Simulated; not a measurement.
Ti2Cd:

```
CELL_PARAMETERS angstrom
3.65684 0.00000 0.00000
-1.82842 3.16692 0.00000
0.00000 0.00000 5.32482
ATOMIC_POSITIONS crystal
Ti 0.33333 0.66667 0.00000
Ti 0.66667 0.33333 0.00000
Cd 0.00000 0.00000 0.00000
```

The cell was built by a generator and needn't be a form met in nature.

```yaml
Program: an electronic-structure code
Task: single point
Functional: PBE
Potentials_or_basis: all-electron LAPW, scalar-relativistic
Cutoff: 438 eV (chosen from the basis error)
Basis_error_allowed: 0.001 eV/atom
k_mesh: 8 × 8 × 5
Occupations: fermi-dirac, width 0.05 eV
Spin: no spin polarisation
```

On this cell: pressure 110.6 GPa; largest force under 0.003 eV/Å; band gap on the k mesh none (metal or under the smearing width).

The same run follows on a disturbed copy (atoms moved at random, drawn with an rms of 0.05 Å):

```
CELL_PARAMETERS angstrom
3.65684 0.00000 0.00000
-1.82842 3.16692 0.00000
0.00000 0.00000 5.32482
ATOMIC_POSITIONS crystal
Ti 0.33956 0.67065 0.99416
Ti 0.67122 0.33694 0.99584
Cd 0.99067 0.00220 0.00889
```

Problem. What does the disturbed cell give?

Solution. The energy (extrapolated to zero smearing) moves by +13.8 meV/atom; pressure 110.6 GPa; largest force 4.638 eV/Å; band gap on the k mesh none (metal or under the smearing width).

Forces on the atoms (eV/Å):
```
Ti  -2.275 -0.379 -1.042
Ti  -1.961 -0.067 -0.792
Cd   4.236  0.447  1.834
```

Stress tensor (GPa, compression positive):
```
167.01   0.67   0.82
  0.67 166.27   0.09
  0.82   0.09  -1.53
```

Caveats: the pressure on the cell as given is tens of GPa (some runs); the cell as given lies far from equilibrium (some runs).

Cost: of two timed runs behind this (PBE single point; inputs of 3 atoms), the shorter took 22 s of wall time and the longer 3.6 min, on 2 threads of Arm Neoverse V2. Launch command: `dft run input.yaml --threads 2 --pin off --max-ram 6144MiB --backend cpu --events-out ev --progress --plain --runs-dir out`. The hosts were shared with other jobs. The program was a development build.
